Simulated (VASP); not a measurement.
# VN in VASP: work function with PBE

Aim: the work function of VN with PBE.

All numbers are computed with VASP 6.6.1; they aren't measurements. Logs are shortened: lines on timing, memory, paths and dates and some standing lists are left out, and cuts for length are marked.

### Step 1. The structure

The cell holds a slab with vacuum, 4 atoms: a = 2.912 Å, b = 2.912 Å, c = 16.059 Å, α = 90.00°, β = 90.00°, γ = 90.00°.

The cell was built by a generator and needn't be a form met in nature.

### Step 2. Work function, PBE

INCAR

```
SYSTEM = VN
PREC = Accurate
ENCUT = 520
EDIFF = 1E-7
ISMEAR = 1
SIGMA = 0.1
LREAL = .False.
LASPH = .True.
NELM = 100
ALGO = Normal
ISIF = 2
LWAVE = .False.
LCHARG = .True.
LDIPOL = .True.
IDIPOL = 3
DIPOL = 0.5 0.5 0.500
GGA = PE
LVHAR = .True.
LVACPOTAV = .True.
KPAR = 2
```

KPOINTS

```
Automatic mesh
0
Gamma
  13 13 1
  0 0 0
```

POSCAR

```
VN                                      
1.0
    2.9124880100      0.0000000000      0.0000000000
    0.0000000000      2.9124880100      0.0000000000
    0.0000000000      0.0000000000     16.0594400000
  V               N             
     2     2
Direct
     1.0000000000000000    0.0000000000000000    0.4450275165829033
     0.5000000000000000    0.5000000000000000    0.5549724834170966
     0.5000000000000000    0.5000000000000000    0.4306299835891573
     0.0000000000000000    0.0000000000000000    0.5693700164108426
```

Potentials or basis: VASP PAW PBE potentials, release 64 (V_sv, N).

Run with:

```console
$ cat potpaw_PBE.64/V_sv/POTCAR potpaw_PBE.64/N/POTCAR > POTCAR
$ mpirun -np 2 vasp_std > vasp.out
```

OUTCAR:

```text
SYSTEM = VN
   PREC = Accurate
   ENCUT = 520
   EDIFF = 1E-7
   ISMEAR = 1
   LREAL = .False.
   LASPH = .True.
   NELM = 100
   ISIF = 2
   GGA = PE

 ion  position               nearest neighbor table
   1  0.000  0.000  0.445-   4 2.00   3 2.07   3 2.07   3 2.07   3 2.07   2 2.71   2 2.71   2 2.71
                             2 2.71
   2  0.500  0.500  0.555-   3 2.00   4 2.07   4 2.07   4 2.07   4 2.07   1 2.71   1 2.71   1 2.71
                             1 2.71
   3  0.500  0.500  0.431-   2 2.00   1 2.07   1 2.07   1 2.07   1 2.07
   4  0.000  0.000  0.569-   1 2.00   2 2.07   2 2.07   2 2.07   2 2.07

  LATTYP: Found a simple tetragonal cell.
 ALAT       =     2.9124880100
 C/A-ratio  =     5.5139935151

  Lattice vectors:

 A1 = (   2.9124880100,   0.0000000000,   0.0000000000)
 A2 = (   0.0000000000,   2.9124880100,   0.0000000000)
 A3 = (   0.0000000000,   0.0000000000,  16.0594400000)

Analysis of symmetry for initial positions (statically):
=====================================================================
 Subroutine PRICEL returns:
 Original cell was already a primitive cell.

 Routine SETGRP: Setting up the symmetry group for a
 simple tetragonal supercell.

 Subroutine GETGRP returns: Found 16 space group operations
 (whereof  8 operations were pure point group operations)
 out of a pool of 16 trial point group operations.

The static configuration has the point symmetry C_4v.
 The point group associated with its full space group is D_4h.

Analysis of symmetry for dynamics (positions and initial velocities):
=====================================================================
 Subroutine PRICEL returns:
 Original cell was already a primitive cell.

 Routine SETGRP: Setting up the symmetry group for a
 simple tetragonal supercell.

 Subroutine GETGRP returns: Found 16 space group operations
 (whereof  8 operations were pure point group operations)
 out of a pool of 16 trial point group operations.

The dynamic configuration has the point symmetry C_4v.
 The point group associated with its full space group is D_4h.

 Subroutine INISYM returns: Found 16 space group operations
 (whereof  8 operations are pure point group operations),
 and found     1 'primitive' translations

----------------------------------------------------------------------------------------

                                     Primitive cell

  volume of cell :     136.2256

  direct lattice vectors                    reciprocal lattice vectors
     2.912488010  0.000000000  0.000000000     0.343349053  0.000000000  0.000000000
     0.000000000  2.912488010  0.000000000     0.000000000  0.343349053  0.000000000
     0.000000000  0.000000000 16.059440000     0.000000000  0.000000000  0.062268672

  length of vectors
     2.912488010  2.912488010 16.059440000     0.343349053  0.343349053  0.062268672

  position of ions in fractional coordinates (direct lattice)
     0.000000000  0.000000000  0.445027517
     0.500000000  0.500000000  0.554972483
     0.500000000  0.500000000  0.430629984
     0.000000000  0.000000000  0.569370016

  ion indices of the primitive-cell ions
   primitive index   ion index
                 1           1
                 2           2
                 3           3
                 4           4

----------------------------------------------------------------------------------------

 KPOINTS: Automatic mesh

Automatic generation of k-mesh.
 Grid dimensions read from file:
 generate k-points for:   13   13    1

 Generating k-lattice:

  Cartesian coordinates                     Fractional coordinates (reciprocal lattice)
     0.026411466  0.000000000  0.000000000     0.076923077  0.000000000  0.000000000
     0.000000000  0.026411466  0.000000000     0.000000000  0.076923077  0.000000000
     0.000000000  0.000000000  0.062268672     0.000000000  0.000000000  1.000000000

  Length of vectors
     0.026411466  0.026411466  0.062268672

  Shift w.r.t. Gamma in fractional coordinates (k-lattice)
     0.000000000  0.000000000  0.000000000

 Subroutine IBZKPT returns following result:
 ===========================================

 Found     28 irreducible k-points:

 Following reciprocal coordinates:
            Coordinates               Weight
  0.000000  0.000000  0.000000      1.000000
  0.076923  0.000000  0.000000      4.000000
  0.153846  0.000000  0.000000      4.000000
  0.230769  0.000000  0.000000      4.000000
  0.307692  0.000000  0.000000      4.000000
  0.384615  0.000000  0.000000      4.000000
[... 16 lines left out ...]
  0.307692  0.307692  0.000000      4.000000
  0.384615  0.307692  0.000000      8.000000
 [... further k-points ...]
   k-points           NKPTS =     28   k-points in BZ     NKDIM =     28   number of bands    NBANDS=     22
   number of dos      NEDOS =    301   number of ions     NIONS =      4
   total plane-waves  NPLWV =  69120
   dimension x,y,z NGX =    24 NGY =   24 NGZ =  120
   dimension x,y,z NGXF=    48 NGYF=   48 NGZF=  240
   ions per type =               2   2
   NGX,Y,Z   is equivalent  to a cutoff of  13.70, 13.70, 12.42 a.u.
   NGXF,Y,Z  is equivalent  to a cutoff of  27.40, 27.40, 24.84 a.u.
 SYSTEM =  VN
   PREC   = accura    normal or accurate (medium, high low for compatibility)
   ISTART =      0    job   : 0-new  1-cont  2-samecut
   ICHARG =      2    charge: 1-file 2-atom 10-const
   ISPIN  =      1    spin polarized calculation?
   LNONCOLLINEAR =      F non collinear calculations
   LSORBIT =      F    spin-orbit coupling
   LASPH  =      T    aspherical Exc in radial PAW
   ENCUT  =  520.0 eV  38.22 Ry    6.18 a.u.   5.42  5.42 29.86*2*pi/ulx,y,z
   NELM   =    100;   NELMIN=  2; NELMDL= -5     # of ELM steps
   EDIFF  = 0.1E-06   stopping-criterion for ELM
   LREAL  =      F    real-space projection
   EDIFFG = 0.1E-05   stopping-criterion for IOM
   NSW    =      0    number of steps for IOM
   IBRION =     -1    ionic relax: 0-MD 1-quasi-New 2-CG
   NFREE  =      0    steps in history (QN), initial steepest desc. (CG)
   ISIF   =      2    stress and relaxation
   ISYM   =      2    0-nonsym 1-usesym 2-fastsym
   POTIM  = 0.5000    time-step for ionic-motion
   TEBEG  =    0.0;   TEEND  =   0.0 temperature during run
   PSTRESS=    0.0 pullay stress
   NELECT =      36.0000    total number of electrons
   NUPDOWN=      -1.0000    fix difference up-down
   EMIN   =  10.00;   EMAX   =-10.00  energy-range for DOS
   EFERMI =   0.00;   METHOD = LEGACY
   ISMEAR =     1;   SIGMA  =   0.10  broadening in eV -4-tet -1-fermi 0-gaus
   EFERMI_NEDOS =   21; number of points for ismear=-14 and -15
   IALGO  =     38    algorithm
   IMIX   =      4    mixing-type and parameters
     AMIX     =   0.40;   BMIX     =  1.00
     AMIX_MAG =   1.60;   BMIX_MAG =  1.00
  volume/ion in A,a.u.               =      34.06       229.82
  Fermi-wavevector in a.u.,A,eV,Ry     =   1.050565  1.985279 15.016560  1.103686
  Thomas-Fermi vector in A             =   2.185573
   LORBIT       =      0    0 simple, 1 ext, 2 COOP (PROOUT), +10 PAW based schemes
   GGA     = PE    functional components
   LHFCALC =     F    Hartree Fock is set to
   AEXX    =    0.0000 exact exchange contribution
   IVDW    =     0    specifies the selected vdW correction
   LEPSILON=     F    determine dielectric tensor
   LRPA    =     F    only Hartree local field effects (RPA)
 non-spin polarized calculation
 Methfessel and Paxton  Order N= 1 SIGMA  =   0.10
  energy-cutoff  :      520.00
  volume of cell :      136.23
 maximum number of plane-waves:      3723
 NGX is ok and might be reduce to    24
   NGX = 11   NGY = 11   NGZ = 59

 number of electron      36.0000007 magnetization

 dipolmoment           0.000000      0.000000     -0.000000 electrons x Angstroem

 Free energy of the ion-electron system (eV)
  ---------------------------------------------------
  ext. energy  EPLUGINS =         0.00000000
  ---------------------------------------------------
  free energy    TOTEN  =       -37.81860947 eV

  energy without entropy =      -37.81851251  energy(sigma->0) =      -37.81857715

 E-fermi :   0.3740     XC(G=0):  -4.5790

 val. band max:        0.3530370027   @ k =   0.3077   0.0769   0.0000
 cond. band min:       0.3837024163   @ k =   0.4615   0.0769   0.0000
 fundamental gap:      0.0306654135
 Fermi energy:         0.3740366484

 k-point     1 :       0.0000    0.0000    0.0000
  band No.  band energies     occupation
      1     -64.7427      2.00000
      2     -64.6321      2.00000
      3     -38.6159      2.00000
      4     -38.5861      2.00000
      5     -38.5861      2.00000
      6     -38.4021      2.00000
[... 14 lines left out ...]
     21       0.1960      2.03037
     22       0.2396      2.06721

 k-point     2 :       0.0769    0.0000    0.0000
  band No.  band energies     occupation
      1     -64.7397      2.00000
      2     -64.6323      2.00000
      3     -38.6205      2.00000
      4     -38.6057      2.00000
      5     -38.5816      2.00000
      6     -38.4094      2.00000
[... 14 lines left out ...]
     21       0.2628      2.06637
     22       0.5949     -0.00769

 k-point     3 :       0.1538    0.0000    0.0000
  band No.  band energies     occupation
      1     -64.7312      2.00000
      2     -64.6332      2.00000
      3     -38.6558      2.00000
      4     -38.6394      2.00000
      5     -38.5687      2.00000
      6     -38.4230      2.00000
[... 14 lines left out ...]
     21       0.4647     -0.02518
     22       1.2256     -0.00000
[... 476 lines left out ...]
 k-point    23 :       0.3077    0.3077    0.0000
  band No.  band energies     occupation
      1     -64.6726      2.00000
      2     -64.6367      2.00000
      3     -38.7648      2.00000
      4     -38.7586      2.00000
      5     -38.6409      2.00000
      6     -38.5096      2.00000
[... 14 lines left out ...]
     21       1.4867     -0.00000
     22       1.9427     -0.00000

 k-point    24 :       0.3846    0.3077    0.0000
  band No.  band energies     occupation
      1     -64.6611      2.00000
      2     -64.6387      2.00000
      3     -38.7932      2.00000
      4     -38.7911      2.00000
      5     -38.6173      2.00000
      6     -38.5278      2.00000
[... 14 lines left out ...]
     21       1.6372     -0.00000
     22       2.1066     -0.00000

 [... further k-points ...]

------------------------ aborting loop because EDIFF is reached ----------------------------------------

  FORCE on cell =-STRESS in cart. coord.  units (eV):
  Direction    XX          YY          ZZ          XY          YZ          ZX
  --------------------------------------------------------------------------------------
  -------------------------------------------------------------------------------------
  Total       -6.0350074     -6.0350074     -0.0753230      0.0000000      0.0000000      0.0000000
  in kB      -70.9789715    -70.9789715     -0.8858891      0.0000000      0.0000000      0.0000000
  external PRESSURE =     -47.6146107 kB  Pullay stress =       0.0000000 kB

 VOLUME and BASIS-vectors are now :
 -----------------------------------------------------------------------------
  energy-cutoff  :      520.00
  volume of cell :      136.23
      direct lattice vectors                 reciprocal lattice vectors
     2.912488010  0.000000000  0.000000000     0.343349053  0.000000000  0.000000000
     0.000000000  2.912488010  0.000000000     0.000000000  0.343349053  0.000000000
     0.000000000  0.000000000 16.059440000     0.000000000  0.000000000  0.062268672

 POSITION                                       TOTAL-FORCE (eV/Angst)
 -----------------------------------------------------------------------------------
      0.00000      0.00000      7.14689         0.000000     -0.000000      0.009276
      1.45624      1.45624      8.91255        -0.000000     -0.000000     -0.009276
      1.45624      1.45624      6.91568         0.000000     -0.000000      0.008227
      0.00000      0.00000      9.14376         0.000000      0.000000     -0.008227
 -----------------------------------------------------------------------------------
    total drift:                                0.000000     -0.000000      0.000000

  FREE ENERGIE OF THE ION-ELECTRON SYSTEM (eV)
  ---------------------------------------------------
  free  energy   TOTEN  =       -37.8186094677 eV

  energy  without entropy=      -37.8185125093  energy(sigma->0) =      -37.81857715

 vacuum level on the upper side and lower side of the slab         3.897         3.897
```

It took 97 s on 2 MPI ranks of AMD EPYC 7R43 (Zen 3), shared host; peak memory 0.24 GiB.

Results:

| Property | Result |
| --- | --- |
| Free energy | -37.8186 eV |
| Largest force | 0.009 eV/Å |
| Work function of the upper face | 3.52 eV |
| Work function of the lower face | 3.52 eV |

Forces in eV/Å, atoms in the order of the input:
```
V    0.000  0.000  0.009
V    0.000  0.000 -0.009
N    0.000  0.000  0.008
N    0.000  0.000 -0.008
```

Caveat: the bands computed are all filled at some k points, so no gap is given; the run has no spin polarisation.
